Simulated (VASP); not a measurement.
# BN: self-consistent run

BN, sheet, 2 atoms in the cell. LDA; PAW potentials B, N (LDA set).

The cell is changed on purpose: last atom moved by 0.04 Å along z.

What the run is for: forces.

## Input

INCAR:
```
  GGA = CA
  LDIPOL = True
  IDIPOL = 3
  DIPOL = 0.5 0.5 0.501
  ISMEAR = 0
  SIGMA = 0.03
  LWAVE = False
  LCHARG = False
  ISIF = 0
  PREC = Accurate
  LASPH = True
  LREAL = False
  ALGO = Normal
  EDIFF = 1E-8
  NELM = 120
  GGA_COMPAT = False
  ENCUT = 720
  EFERMI = MIDGAP
  NELMDL = -8
  ADDGRID = False
```

KPOINTS:
```
Automatic mesh
0
Gamma
  34 34 1
  0 0 0
```

POSCAR:
```
BN
1.0
    2.5022435663      0.0000000000      0.0000000000
    3.7533653496      2.1670064949      0.0000000000
    0.0000000000      0.0000000000     16.0024561708
B N
1 1
Direct
    0.0000000000      0.0000000000      0.5000767400
    1.0000000000      0.6666666700      0.5024228700
```

Commands:
```
cat potpaw_LDA.64/B/POTCAR potpaw_LDA.64/N/POTCAR > POTCAR
mpirun -np 1 vasp_std > vasp.out
```

## Result

- Gap on the mesh (eV): 4.580
- Fermi level (eV): -2.107

Levels at the zone centre (eV from the valence top there):

| 1 | 2 | 3 |
|---|---|---|
| 0.000 | 0.000 | 6.114 |

The largest force is 0.572 eV/A.

Limits: The sheet's bonds weren't relaxed.

VASP 6.6.1 took 246 s on 1 core (AMD EPYC 9R45 (Zen 5)), a shared host.
